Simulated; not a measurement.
Computed with DFT PBE, scalar-relativistic, plane waves, PAW. All cells share a 420 eV cutoff and Γ-centred k meshes spaced about 0.3 Å⁻¹ or finer (0.25 for metals, 2π included). No spin polarisation.

Temperature and zero-point effects are left out.

Compare these two cells of Tl2Cu2GeTe, each relaxed at this level.

A.

```xyz
6
Lattice="4.2742 0.0000 0.0000 -2.1371 3.7015 0.0000 0.0000 0.0000 9.8106" Properties=species:S:1:pos:R:3 pbc="T T T"
Tl    0.0000    0.0000    7.6828
Tl    0.0000    0.0000    2.1277
Cu    2.1371    1.2338    4.9053
Cu    0.0000    2.4677    0.0000
Ge    2.1371    1.2338    0.0000
Te    0.0000    2.4677    4.9053
```

B.

```xyz
6
Lattice="4.1282 0.0000 0.0000 0.0000 4.7656 0.0000 0.0000 0.0000 7.7256" Properties=species:S:1:pos:R:3 pbc="T T T"
Tl    0.0000    0.0000    0.1635
Tl    2.0641    0.0000    3.6324
Cu    2.0641    2.3828    6.6125
Cu    0.0000    2.3828    2.5322
Ge    2.0641    2.3828    1.2462
Te    0.0000    2.3828    5.1272
```

Question: Which would you expect to be lower, and how large is the difference?

Answer: They are level within the accuracy (3 meV/atom apart, with B the lower in these runs). A has space group P-6m2 (No. 187), 25.9 Å³/atom and no gap on its mesh; B has space group Pmm2 (No. 25), 25.3 Å³/atom and no gap. Counting Ge or Te atoms around Cu and Tl (for each partner element, those within 1.25 times its shortest distance or 1.15 times the sum of covalent radii, where it is the nearest in units of that sum or under 1.3; the shortest distance is added where it exceeds 1.18 times the sum of covalent radii; a slash parts the counts of unlike sites), A has Tl 3 from 3.3 Å, Cu 3 and B has Tl 6 from 3.3 Å/6 from 3.4 Å, Cu 3. Even the lower one lies +0.08 eV/atom against the reference forms of the elements (uncorrected), so neither is stable at this level. Both come from trial cells of a structure search, whose lowest cell (P-3m1, 26.3 Å³/atom) lies 64 meV/atom below the lower of the two.

For metals, differences of a few meV/atom aren't resolved. Spin–orbit coupling, which can matter for Te and Tl, is left out. Cells relaxed within their symmetry can be saddle points. Some structure types and database cells were kept out of the candidates from the start, so a known form may be missing.

Run times: 3 of the runs behind this (PBE cell relaxation; inputs of 6 atoms) took 67 s to 1.7 min of wall time each, on one thread of AMD EPYC 9R45 (Zen 5). Launch command: `dft run input.yaml --threads 1 --pin off --max-ram 2560MiB --backend cpu --events-out ev --progress --plain --runs-dir out`. The hosts were shared, and the program was a development build.
